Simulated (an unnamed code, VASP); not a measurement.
# InF in two plane-wave programs, part 2 of 2

One calculation is typed for both programs; each brings its own data sets. How far apart do they land? The cell is generated by rule, not measured, and may not be a known phase. The cell is taken from a series of runs on this material, whose earlier steps may have relaxed, scaled, displaced or heated it; both programs get it as it stands.

VASP 6.6.1 and the unnamed code.

So far. Step 5 (unnamed code: single point, PBEsol, pair 2): The run ends at a pressure of 0.97 GPa, with forces up to 0.19 eV/Å.

## Step 6: VASP: single point, PBEsol, pair 2

Level of this step: PBEsol; plane waves and PAW (In_d, F); invented cell (VASP).

The same cell, functional, mesh and smearing now go to VASP, with its own data sets.

Input file INCAR:

```
SYSTEM = InF
PREC = Accurate
ENCUT = 600
EDIFF = 1E-06
NELM = 120
ISMEAR = 1
SIGMA = 0.2
LREAL = .FALSE.
ALGO = Normal
GGA = PS
NBANDS = 49
LORBIT = 11
LWAVE = .FALSE.
LCHARG = .FALSE.
ISIF = 2
LASPH = .TRUE.
GGA_COMPAT = .FALSE.
KPAR = 2
```

Input file POSCAR:

```
InF
1.0
    3.2712617150      0.0000000000      0.0000000000
    0.0000000000      3.2712617150     -3.2712617150
    0.0000000000      6.5425234300      6.5425234300
In F
4 4
Direct
    0.0000000000      0.5000000000      0.2500000000
    0.0000000000      0.0077013112      0.5000000000
    0.0000000000      0.5000000000      0.7500000000
    0.0000000000      0.9922986888      0.0000000000
    0.5000000000      0.0000000000      0.2500000000
    0.5000000000      0.4027292588      0.5000000000
    0.5000000000      0.0000000000      0.7500000000
    0.5000000000      0.5972707412      0.0000000000
```

Input file KPOINTS:

```
Automatic mesh
0
Gamma
12 8 4
0 0 0
```

Potentials, in the order of the species: In_d and F (PBE family, release 64).

Run with:

```sh
$ mpirun -np 2 vasp_std
```

Numbers of over 12 decimals in the logs are rounded to 6 here.

Log:

```text
[banner, memory and clock lines left out]
running    2 mpi-ranks, on    1 nodes
[...]
[... a notice as in an earlier step ...]

 LDA part: xc-table for (Slater+PW92), standard interpolation
 POSCAR, INCAR and KPOINTS ok, starting setup
[...]
entering main loop
       N       E                     dE             d eps       ncg     rms          rms(c)
DAV:   1     0.114369966021E+04    0.11437E+04   -0.40735E+04 10402   0.245E+03
DAV:   2     0.196181798232E+03   -0.94752E+03   -0.90321E+03 10594   0.646E+02
DAV:   3    -0.181249352974E+02   -0.21431E+03   -0.20222E+03 12370   0.273E+02
DAV:   4    -0.343485428928E+02   -0.16224E+02   -0.16055E+02 12186   0.803E+01
[...]
DAV:  12    -0.312412037301E+02    0.22156E-05   -0.24923E-04 15124   0.102E-01    0.169E-02
DAV:  13    -0.312412040263E+02   -0.29617E-06   -0.19673E-05 11257   0.345E-02    0.171E-02
DAV:  14    -0.312412036415E+02    0.38484E-06   -0.24897E-06  7877   0.136E-02
   1 F= -.31241204E+02 E0= -.31241195E+02  d E =-.263219E-04
```

From OUTCAR (step 6):

```text
  Total        0.1977682      0.9739795      0.9739795      0.0000000     -0.0629606      0.0000000
  in kB        2.2628785     11.1443442     11.1443442      0.0000000     -0.7204002      0.0000000
  external PRESSURE =       8.1838557 kB  Pullay stress =       0.0000000 kB

 POSITION                                       TOTAL-FORCE (eV/Angst)
 -----------------------------------------------------------------------------------
      0.00000      3.27126      0.00000         0.000000     -0.000000      0.000000
      0.00000      3.29645      3.24607         0.000000     -0.145464      0.145464
      0.00000      6.54252      3.27126         0.000000     -0.000000      0.000000
      0.00000      3.24607     -3.24607         0.000000      0.145464     -0.145464
      1.63563      1.63563      1.63563        -0.000000     -0.000000      0.000000
      1.63563      4.58869      1.95383         0.000000     -0.006944      0.006944
      1.63563      4.90689      4.90689        -0.000000     -0.000000      0.000000
      1.63563      1.95383     -1.95383         0.000000      0.006944     -0.006944
 -----------------------------------------------------------------------------------
    total drift:                                0.000000      0.000000     -0.000000

  FREE ENERGIE OF THE ION-ELECTRON SYSTEM (eV)
  ---------------------------------------------------
  free  energy   TOTEN  =       -31.2412036415 eV

  energy  without entropy=      -31.2411773196  energy(sigma->0) =      -31.24119487

[... 2 parts as in an earlier step ...]

[... 1 further part left out ...]
[key lines of the parts left out:]
E-fermi :   5.5520
```

The run ends at a pressure of 0.82 GPa, with forces up to 0.21 eV/Å.

## Step 7: Side by side

The two programs side by side:

| quantity | unnamed code | VASP | difference |
| --- | --- | --- | --- |
| pressure (GPa) | 0.97 | 0.82 | +0.15 |

Forces (eV/Å; atoms numbered as in POSCAR):

| atom | unnamed code x, y, z | VASP x, y, z |
| --- | --- | --- |
| In1 | 0.000, 0.000, 0.000 | 0.000, 0.000, 0.000 |
| In2 | 0.000, -0.133, 0.133 | 0.000, -0.145, 0.145 |
| In3 | 0.000, 0.000, 0.000 | 0.000, 0.000, 0.000 |
| In4 | 0.000, 0.133, -0.133 | 0.000, 0.145, -0.145 |
| F5 | 0.000, 0.000, 0.000 | 0.000, 0.000, 0.000 |
| F6 | 0.000, -0.020, 0.020 | 0.000, -0.007, 0.007 |
| F7 | 0.000, 0.000, 0.000 | 0.000, 0.000, 0.000 |
| F8 | 0.000, 0.020, -0.020 | 0.000, 0.007, -0.007 |

The forces differ by 7.2 meV/Å r.m.s., which is 12.1 % of the r.m.s. force of 0.059 eV/Å (both taken over all components).

## Step 8: VASP: single point, PBEsol, pair 3

With cell and atoms fixed, the geometry can't cause a difference; cores, projectors, grids and the points listed under the comparison can.

INCAR is that of step 6.

Input file POSCAR:

```
InF
1.0
    3.2712617150      0.0000000000      0.0000000000
    0.0000000000      3.2712617150     -3.2712617150
    0.0000000000      6.5425234300      6.5425234300
In F
4 4
Direct
    0.0000000000      0.5000000000      0.2500000000
    0.0000000000      0.0102684149      0.5000000000
    0.0000000000      0.5000000000      0.7500000000
    0.0000000000      0.9897315851      0.0000000000
    0.5000000000      0.0000000000      0.2500000000
    0.5000000000      0.3703056785      0.5000000000
    0.5000000000      0.0000000000      0.7500000000
    0.5000000000      0.6296943215      0.0000000000
```

KPOINTS is that of step 6.

Run with:

```sh
$ mpirun -np 2 vasp_std
```

Log:

```text
[... set-up lines as in an earlier step ...]
 entering main loop
       N       E                     dE             d eps       ncg     rms          rms(c)
DAV:   1     0.114594466270E+04    0.11459E+04   -0.40749E+04 10394   0.245E+03
DAV:   2     0.193790255985E+03   -0.95215E+03   -0.90565E+03 10650   0.646E+02
DAV:   3    -0.184015891324E+02   -0.21219E+03   -0.20099E+03 12247   0.274E+02
DAV:   4    -0.342335364540E+02   -0.15832E+02   -0.15647E+02 12307   0.799E+01
[...]
DAV:  12    -0.311901423895E+02    0.92859E-05   -0.23839E-04 14713   0.110E-01    0.211E-02
DAV:  13    -0.311901420677E+02    0.32179E-06   -0.24570E-05 11665   0.470E-02    0.192E-02
DAV:  14    -0.311901421851E+02   -0.11737E-06   -0.21726E-06  6734   0.137E-02
   1 F= -.31190142E+02 E0= -.31189909E+02  d E =-.698383E-03
```

Parts of OUTCAR (step 8):

```text
  Total        1.0540745      1.8420317      1.8420317      0.0000000     -0.2769328      0.0000000
  in kB       12.0607979     21.0766616     21.0766616      0.0000000     -3.1686854      0.0000000
  external PRESSURE =      18.0713737 kB  Pullay stress =       0.0000000 kB

 POSITION                                       TOTAL-FORCE (eV/Angst)
 -----------------------------------------------------------------------------------
      0.00000      3.27126      0.00000         0.000000     -0.000000     -0.000000
      0.00000      3.30485      3.23767        -0.000000     -0.448047      0.448047
      0.00000      6.54252      3.27126         0.000000     -0.000000     -0.000000
      0.00000      3.23767     -3.23767        -0.000000      0.448047     -0.448047
      1.63563      1.63563      1.63563        -0.000000     -0.000000     -0.000000
      1.63563      4.48263      2.05989        -0.000000      0.232490     -0.232490
      1.63563      4.90689      4.90689        -0.000000      0.000000     -0.000000
      1.63563      2.05989     -2.05989        -0.000000     -0.232490      0.232490
 -----------------------------------------------------------------------------------
    total drift:                                0.000000      0.000000      0.000000

  FREE ENERGIE OF THE ION-ELECTRON SYSTEM (eV)
  ---------------------------------------------------
  free  energy   TOTEN  =       -31.1901421851 eV

  energy  without entropy=      -31.1894438025  energy(sigma->0) =      -31.18990939

[... 2 parts as in an earlier step ...]

[... 1 further part left out ...]
[key lines of the parts left out:]
E-fermi :   5.6254
```

The run ends at a pressure of 1.81 GPa, with forces up to 0.63 eV/Å.

## Step 9: unnamed code: single point, PBEsol, pair 3

The same cell, functional, mesh and smearing now go to the unnamed code, which takes its cutoff from its data sets.

The cell is taken from a series of runs on this material, whose earlier steps may have relaxed, scaled, displaced or heated it; both programs get it as it stands.

Input file input.yaml:

```yaml
crystal:
  lattice:
    - [3.271261715, 0.0, 0.0]
    - [0.0, 3.271261715, -3.271261715]
    - [0.0, 6.54252343, 6.54252343]
  atoms:
    - { symbol: In, position: [0.0, 0.5, 0.25] }
    - { symbol: In, position: [0.0, 0.0102684149, 0.5] }
    - { symbol: In, position: [0.0, 0.5, 0.75] }
    - { symbol: In, position: [0.0, -0.0102684149, 0.0] }
    - { symbol: F, position: [0.5, 0.0, 0.25] }
    - { symbol: F, position: [0.5, 0.3703056785, 0.5] }
    - { symbol: F, position: [0.5, 0.0, 0.75] }
    - { symbol: F, position: [0.5, 0.6296943215, 0.0] }
kpoints:
  mp_grid: { grid: [12, 8, 4] }
hamiltonian:
  xc: pbesol
scf:
  occupations: { method: methfessel_paxton, width: 0.2 }
output:
  forces: true
  stress: true
  eigenvalues: true
```

Run with:

```sh
$ dft run input.yaml --threads 4 --pin off --max-ram 7168MiB --backend cpu --events-out ev --progress --plain --runs-dir out
```

Log:

```text
[...]
Crystal: 8 atoms, lattice volume = 140.025 Å³
Basis set: ecut = 420 eV, 2747 PW (Γ), exchange–correlation on 48×64×128 points (8 copies of the dense FFT grid, shifted against one another)
Bands: 48, of which v1, the nominal top of the filled ones, is band 40 counted from 1 (39 counted from 0)
Symmetry: 8 space group operations
[...]
k-points: 105 of 384
[...]
k-point 0: bands = [... 36 lower, 4.5211, 5.4376, 6.2252, 6.8033, 10.7656, 10.8386, 12.1499, 12.4149, ... 4 higher]
  k-point 1: bands = [... 36 lower, 4.5176, 5.1889, 6.4393, 6.7962, 10.8379, 10.8448, 11.5946, 11.8395, ... 4 higher]
  k-point 2: bands = [... 36 lower, 4.7967, 4.7967, 6.6992, 6.6992, 10.9070, 10.9070, 11.4012, 11.4012, ... 4 higher]
  k-point 104: bands = [... 36 lower, 5.9899, 5.9899, 7.4166, 7.4166, 10.2248, 10.2248, 11.2481, 11.2481, ... 4 higher]
[key lines of the parts left out:]
SCF converged after 9 iterations
Free energy (F): -25303.590378 eV
Fermi energy:    8.401033 eV
P = ⅓ Tr σ = 1.9359 GPa (19.359 kbar)
```

Wall time 8.8 s (4 threads of Arm Neoverse V2, shared host); peak memory 0.77 GiB.

The run ends at a pressure of 1.94 GPa, with forces up to 0.60 eV/Å.

## Step 10: Comparison

The two programs side by side:

| quantity | unnamed code | VASP | difference |
| --- | --- | --- | --- |
| pressure (GPa) | 1.94 | 1.81 | +0.13 |

Forces (eV/Å; atoms numbered as in POSCAR):

| atom | unnamed code x, y, z | VASP x, y, z |
| --- | --- | --- |
| In1 | 0.000, 0.000, 0.000 | 0.000, 0.000, 0.000 |
| In2 | 0.000, -0.427, 0.427 | 0.000, -0.448, 0.448 |
| In3 | 0.000, 0.000, 0.000 | 0.000, 0.000, 0.000 |
| In4 | 0.000, 0.427, -0.427 | 0.000, 0.448, -0.448 |
| F5 | 0.000, 0.000, 0.000 | 0.000, 0.000, 0.000 |
| F6 | 0.000, 0.211, -0.211 | 0.000, 0.232, -0.232 |
| F7 | 0.000, 0.000, 0.000 | 0.000, 0.000, 0.000 |
| F8 | 0.000, -0.211, 0.211 | 0.000, -0.232, 0.232 |

The forces differ by 12 meV/Å r.m.s., which is 6.0 % of the r.m.s. force of 0.206 eV/Å (both taken over all components).

## Step 11: What came out

```json
{
  "difference in pressure (single point, PBEsol, pair 1)": "0.20 GPa",
  "r.m.s. force difference (single point, PBEsol, pair 2)": "7.2 meV/Å",
  "r.m.s. force difference (single point, PBEsol, pair 3)": "6.0 % of the r.m.s. force"
}
```

What this shows: The r.m.s. force difference is 6.0 % of the r.m.s. force (single point, PBEsol, pair 3), beyond the 3 % picked in this series as the mark of a large difference. What causes the difference of the single point, PBEsol, pair 3 pair stays open here. 4 further pairs of this series are not shown here. How closely two codes agree says nothing of how well the functional describes the real material.

[Lines on the potential files, build, host, timing and source positions are cut from VASP's logs without a mark.]

[Logs are printed without paths, hosts, clocks, repeated set-up lines and the standing remarks that a program may print on its own settings, such as how far it seeks lower states.]

[Hosts, paths, dates, database ids (printed as entryN), source tags and the programs' standing remarks are cut or masked in the printed files.]

[VASP runs that did not converge can be left out without a line of their own.]
